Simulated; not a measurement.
Zn₃CdS₄ (I-42m) at 2 levels of theory

One geometry, relaxed with PBE; plane waves with PAW potentials, scalar-relativistic. No spin polarisation. Gaps are the least over mesh and band path; pressure is positive in compression.

```yaml
crystal:
  lattice:
    - [-2.78417, 2.78417, 5.54408]
    - [2.78417, -2.78417, 5.54408]
    - [2.78417, 2.78417, -5.54408]
  atoms:
    - { symbol: Zn, position: [0.75000, 0.25000, 0.50000] }
    - { symbol: Zn, position: [0.50000, 0.50000, 0.00000] }
    - { symbol: Zn, position: [0.25000, 0.75000, 0.50000] }
    - { symbol: Cd, position: [0.00000, 0.00000, 0.00000] }
    - { symbol: S, position: [0.86671, 0.39592, 0.00000] }
    - { symbol: S, position: [0.60408, 0.60408, 0.47079] }
    - { symbol: S, position: [0.39592, 0.86671, 0.00000] }
    - { symbol: S, position: [0.13329, 0.13329, 0.52922] }
```

```json
{"level": "PBE", "cutoff (eV)": "420", "k mesh": "8×8×8", "gap (eV)": "1.68", "pressure (GPa)": "0.0"}
```

Problem. What comes out on the same cell with LDA?

Solution.
```tsv
level	cutoff (eV)	k mesh	gap (eV)	pressure (GPa)
LDA	420	8×8×8	1.42	-5.6
```

The structure comes from a generated guess; another structure or a mixture of phases may lie lower.

Wall-clock times with 8 atoms in the input, where recorded: PBE cell relaxation, 19 s; PBE single point, 63 s; LDA single point, 68 s. They ran on 4 threads of Intel Xeon Platinum 8375C (Ice Lake). Each time covers all that its run computed. The hosts were shared with other jobs. The program was a development build.
